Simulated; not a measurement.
The calculation used DFT PBE, scalar-relativistic, plane waves, PAW. Settings: cutoff 420 eV, Γ-centred meshes spaced at most about 0.3 Å⁻¹, and about 0.25 Å⁻¹ or finer for metals (2π included), Gaussian smearing. No spin polarisation.

These are static total energies at zero pressure.

Question: Order these relaxed structures of Si₂Sn by energy, lowest first, with the energy over the lowest of them.
A.

Space group P-62m (No. 189). a = 5.692 Å, b = 5.692 Å, c = 4.396 Å, α = 90.00°, β = 90.00°, γ = 120.00°
```
atom  site  symmetry       x       y       z
  Si    1b      -62m  0.0000  0.0000  0.5000
  Si    3f       m2m  0.2523  0.2523  0.0000
  Sn    2d      -6.. 0.6667  0.3333  0.5000
```

B.

Space group Fm-3m (No. 225). a = 6.562 Å, b = 6.562 Å, c = 6.562 Å, α = 90.00°, β = 90.00°, γ = 90.00°
```tsv
atom	site	symmetry	x	y	z
Si	8c	-43m	0.2500	0.7500	0.7500
Sn	4a	m-3m	0.0000	0.0000	0.0000
```

C.

Space group P6_3/mmc (No. 194). a = 3.700 Å, b = 3.700 Å, c = 10.939 Å, α = 90.00°, β = 90.00°, γ = 120.00°
```csv
atom,site,symmetry,x,y,z
Si,4f,3m.,0.3333,0.6667,0.9524
Sn,2c,-6m2,0.3333,0.6667,0.2500
```

D.

Space group C2/m (No. 12). a = 4.788 Å, b = 4.786 Å, c = 5.533 Å, α = 90.00°, β = 108.26°, γ = 90.00°
```json
{"atom": "Si", "site": "4i", "symmetry": "m", "x": "0.2759", "y": "0.0000", "z": "0.5690"}
{"atom": "Sn", "site": "2a", "symmetry": "2/m", "x": "0.0000", "y": "0.0000", "z": "0.0000"}
```

Answer: C (0 meV/atom), D (115 meV/atom), A (210 meV/atom), B (478 meV/atom). Forms: C P6_3/mmc; D C2/m; A P-62m; B anti-fluorite type, Fm-3m. Counting Si atoms around Sn (those within 1.25 times the shortest such distance or 1.15 times the sum of covalent radii; the shortest distance is added where it is long for a bond): C has Sn 8 from 3.1 Å; D has Sn 10 from 3.0 Å; A has Sn 9 from 3.1 Å; B has Sn 8. All come from invented guesses. The lowest form computed isn't among them: it has Si and Sn ordered on diamond sites, space group P-3m1 (No. 164), 25.3 Å³/atom and lies 139 meV/atom below the best shown. Even the lowest of the cells shown lies +0.27 eV/atom against the elements.

Cells relaxed within their symmetry can be saddle points. Some structure types and database cells were kept out of the candidates from the start, so a known form may be missing.
